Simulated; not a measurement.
input.yaml

```yaml
crystal:
  lattice:
    - [-1.6414239645, 1.6383814444, 1.2190120407]
    - [1.6383814444, -1.6414239645, 1.2190120407]
    - [2.6822302521, 2.6822302521, -1.224584422]
  atoms:
    - { symbol: Co, position: [0.9995586192, 0.0004413808, 1.0], spin: 1.7 }
    - { symbol: Co, position: [0.7504413808, 0.2495586192, 0.5], spin: -1.7 }
hamiltonian:
  xc: pbe
  pseudopotentials:
    kind: paw
    paw:
      Co: "pseudopotentials/Co.paw"
basis:
  ecutwfc: 420
  fft_grid_basis: typed
kpoints:
  mp_grid: { grid: [25, 25, 14], shift: [0, 0, 0] }
magnetization:
  spin_polarized: true
scf:
  occupations: { method: fermi_dirac, width: 0.05 }
```

and its output:

```
Engine: dft, x86_64-unknown-linux-gnu
Pseudopotentials: kind: paw
Pseudopotential: Co, paw, valence charge 17, recommended cutoff 420 eV (normal) 
Functional definition: PBE
  parameter kappa = 0.804
  parameter beta = 0.06672455060314922
  exchange = pbe_x(kappa = kappa, mu = beta*pi^2/3)
  correlation = pbe_c(beta = beta)
Crystal: 2 atoms, lattice volume = 21.436 Å³
Basis set: ecut = 420 eV, 431 PW (Γ)
Bands: 23, of which v1, the nominal top of the filled ones, is band 17 counted from 1 (16 counted from 0)
Symmetry: 2 space group operations
Space group: C2 (ITA 5), of the structure as read, at distance tolerance 2.8e-5 Å
Magnetic group: BNS 15.88 (UNI 95), of the structure as read, at distance tolerance 2.8e-5 Å
k-points: 2288 of 8750 (time reversal used)
Non-local potential: Co, projectors of the file, l = 0: 3, l = 1: 2, l = 2: 3, l = 3: 1
PAW form: soft (Blöchl's): semilocal exchange-correlation on the pseudo side does not see the compensation charge
PAW one-centre angular grid: Co, 590 points (default); XC on 64 Gauss nodes
Initial density: superposition of atomic densities (chi_scale 0.1, normalization cell)
Starting moments: Σ|m| = 3.4 μB on 2 of 2 sites
Starting magnetic order: antiferromagnet; an inversion exchanges its spin sublattices: spin-degenerate at every k-point
Initial wavefunctions: pseudopotential atomic-orbital guess
Functional: x = pbe(κ = 0.804, μ = 0.2195149727645171), c = pbe(β = 0.06672455060314922)
SCF iter   1: F=—  HF=-10250.743774 eV  |F-HF|=—  |Δ(HF+E_count)|=         —  Δρ=9.17e-2 (↑9.17e-2 ↓9.17e-2)  dr2=2.33e0  dr2_m=7.11e-1  M=0.000 μB ∫|m|=2.322 μB  β_m=0.30  ethr=3.10e-3  ⟨swp⟩=5.4  Hψ=401878  notcnv=0  defer=54
Mixer restart at iter 1: flushing history
SCF iter   2: F=—  HF=-10249.999287 eV  |F-HF|=—  |Δ(HF+E_count)|=   7.44e-1  Δρ=3.78e-2 (↑3.77e-2 ↓3.78e-2)  dr2=1.46e-1  dr2_m=2.30e-1  M=-0.000 μB ∫|m|=2.409 μB  β_m=0.38  ethr=3.10e-3  ⟨swp⟩=2.8  Hψ=203523  notcnv=0  defer=1104
SCF iter   3: F=—  HF=-10250.768764 eV  |F-HF|=—  |Δ(HF+E_count)|=   7.69e-1  Δρ=2.83e-2 (↑2.83e-2 ↓2.83e-2)  dr2=7.42e-3  dr2_m=1.51e-1  M=0.000 μB ∫|m|=2.278 μB  β_m=0.69  ethr=4.28e-4  ⟨swp⟩=2.2  Hψ=136324  notcnv=0  defer=1104
SCF iter   4: F=—  HF=-10251.410781 eV  |F-HF|=—  |Δ(HF+E_count)|=   6.42e-1  Δρ=2.17e-2 (↑2.17e-2 ↓2.17e-2)  dr2=4.95e-3  dr2_m=9.12e-2  M=-0.000 μB ∫|m|=2.032 μB  β_m=0.84  ethr=2.18e-5  ⟨swp⟩=3.0  Hψ=226982  notcnv=0  defer=1104
SCF iter   5: F=—  HF=-10251.501063 eV  |F-HF|=—  |Δ(HF+E_count)|=   9.03e-2  Δρ=1.27e-2 (↑1.27e-2 ↓1.22e-2)  dr2=3.93e-2  dr2_m=1.53e-2  M=0.005 μB ∫|m|=1.778 μB  β_m=0.92  ethr=1.45e-5  ⟨swp⟩=2.0  Hψ=237336  notcnv=0  defer=1248
SCF iter   6: F=—  HF=-10251.494421 eV  |F-HF|=—  |Δ(HF+E_count)|=   6.64e-3  Δρ=1.69e-2 (↑1.69e-2 ↓1.30e-2)  dr2=3.04e-2  dr2_m=3.48e-2  M=-0.153 μB ∫|m|=1.697 μB  β_m=0.64  ethr=1.45e-5  ⟨swp⟩=2.1  Hψ=212569  notcnv=0  defer=1395
SCF iter   7: F=—  HF=-10251.486004 eV  |F-HF|=—  |Δ(HF+E_count)|=   8.42e-3  Δρ=3.74e-3 (↑3.74e-3 ↓3.47e-3)  dr2=3.10e-3  dr2_m=1.47e-3  M=-0.026 μB ∫|m|=1.693 μB  β_m=0.82  ethr=1.45e-5  ⟨swp⟩=2.2  Hψ=173173  notcnv=0  defer=1418
SCF iter   8: F=—  HF=-10251.491682 eV  |F-HF|=—  |Δ(HF+E_count)|=   5.68e-3  Δρ=1.34e-2 (↑1.19e-2 ↓1.34e-2)  dr2=1.14e-2  dr2_m=2.84e-2  M=0.139 μB ∫|m|=1.657 μB  β_m=0.91  ethr=9.13e-6  ⟨swp⟩=2.0  Hψ=192305  notcnv=0  defer=1428  recentre
SCF iter   9: F=—  HF=-10251.493681 eV  |F-HF|=—  |Δ(HF+E_count)|=         —  Δρ=1.67e-2 (↑1.67e-2 ↓1.60e-2)  dr2=2.69e-3  dr2_m=5.17e-2  M=0.216 μB ∫|m|=1.661 μB  β_m=0.91  ethr=9.13e-6  ⟨swp⟩=2.0  Hψ=149198  notcnv=0  defer=1427
Mixer restart at iter 9: flushing history
SCF iter  10: F=—  HF=-10252.835282 eV  |F-HF|=—  |Δ(HF+E_count)|=         —  Δρ=2.61e-1 (↑2.59e-1 ↓2.61e-1)  dr2=4.97e-2  dr2_m=1.33e1  M=3.071 μB ∫|m|=3.150 μB  β_m=0.91  ethr=7.90e-6  ⟨swp⟩=2.1  Hψ=211788  notcnv=0  defer=1451
Mixer restart at iter 10: flushing history
SCF iter  11: F=—  HF=-10252.016011 eV  |F-HF|=—  |Δ(HF+E_count)|=   8.19e-1  Δρ=6.82e-2 (↑6.82e-2 ↓6.04e-2)  dr2=9.55e-1  dr2_m=5.20e-1  M=3.286 μB ∫|m|=3.467 μB  β_m=0.95  ethr=7.90e-6  ⟨swp⟩=3.5  Hψ=329171  notcnv=0  defer=1467
SCF iter  12: F=—  HF=-10254.534957 eV  |F-HF|=—  |Δ(HF+E_count)|=    2.52e0  Δρ=3.43e-1 (↑1.48e-1 ↓3.43e-1)  dr2=3.99e1  dr2_m=1.91e0  M=3.106 μB ∫|m|=3.289 μB  β_m=0.55  ethr=7.90e-6  ⟨swp⟩=5.0  Hψ=437945  notcnv=0  defer=1513  recentre
SCF iter  13: F=—  HF=-10251.926168 eV  |F-HF|=—  |Δ(HF+E_count)|=    2.61e0  Δρ=1.61e-2 (↑1.61e-2 ↓1.23e-2)  dr2=9.87e-3  dr2_m=3.71e-2  M=3.328 μB ∫|m|=3.552 μB  β_m=0.62  ethr=7.90e-6  ⟨swp⟩=4.4  Hψ=417914  notcnv=0  defer=2206
SCF iter  14: F=—  HF=-10251.925495 eV  |F-HF|=—  |Δ(HF+E_count)|=   6.73e-4  Δρ=4.33e-3 (↑1.14e-3 ↓4.33e-3)  dr2=2.57e-3  dr2_m=8.99e-4  M=3.342 μB ∫|m|=3.586 μB  β_m=0.58  ethr=7.90e-6  ⟨swp⟩=2.5  Hψ=233914  notcnv=0  defer=1446
SCF iter  15: F=—  HF=-10251.925782 eV  |F-HF|=—  |Δ(HF+E_count)|=   2.87e-4  Δρ=1.66e-3 (↑1.35e-3 ↓1.66e-3)  dr2=8.07e-4  dr2_m=7.35e-5  M=3.345 μB ∫|m|=3.597 μB  β_m=0.53  ethr=7.55e-6  ⟨swp⟩=2.5  Hψ=216068  notcnv=0  defer=1439
SCF iter  16: F=—  HF=-10251.925587 eV  |F-HF|=—  |Δ(HF+E_count)|=   1.95e-4  Δρ=4.19e-4 (↑3.22e-4 ↓4.19e-4)  dr2=3.69e-5  dr2_m=7.55e-6  M=3.345 μB ∫|m|=3.600 μB  β_m=0.69  ethr=2.37e-6  ⟨swp⟩=2.0  Hψ=140417  notcnv=0  defer=1439
SCF iter  17: F=—  HF=-10251.925588 eV  |F-HF|=—  |Δ(HF+E_count)|=   3.57e-7  Δρ=1.16e-4 (↑3.76e-5 ↓1.16e-4)  dr2=1.25e-6  dr2_m=1.00e-6  M=3.346 μB ∫|m|=3.602 μB  β_m=0.84  ethr=1.09e-7  ⟨swp⟩=2.6  Hψ=185262  notcnv=0  defer=1439
SCF iter  18: F=—  HF=-10251.925589 eV  |F-HF|=—  |Δ(HF+E_count)|=   1.15e-6  Δρ=6.55e-5 (↑2.65e-5 ↓6.55e-5)  dr2=3.65e-7  dr2_m=3.33e-7  M=3.346 μB ∫|m|=3.602 μB  β_m=0.78  ethr=3.67e-9  ⟨swp⟩=2.0  Hψ=147586  notcnv=0  defer=1439
SCF iter  19: F=—  HF=-10251.925589 eV  |F-HF|=—  |Δ(HF+E_count)|=   1.39e-7  Δρ=1.06e-5 (↑3.91e-6 ↓1.06e-5)  dr2=1.99e-8  dr2_m=4.59e-9  M=3.346 μB ∫|m|=3.602 μB  β_m=0.89  ethr=1.07e-9  ⟨swp⟩=2.1  Hψ=147397  notcnv=0  defer=1439
```

The run was cut off at its time limit.
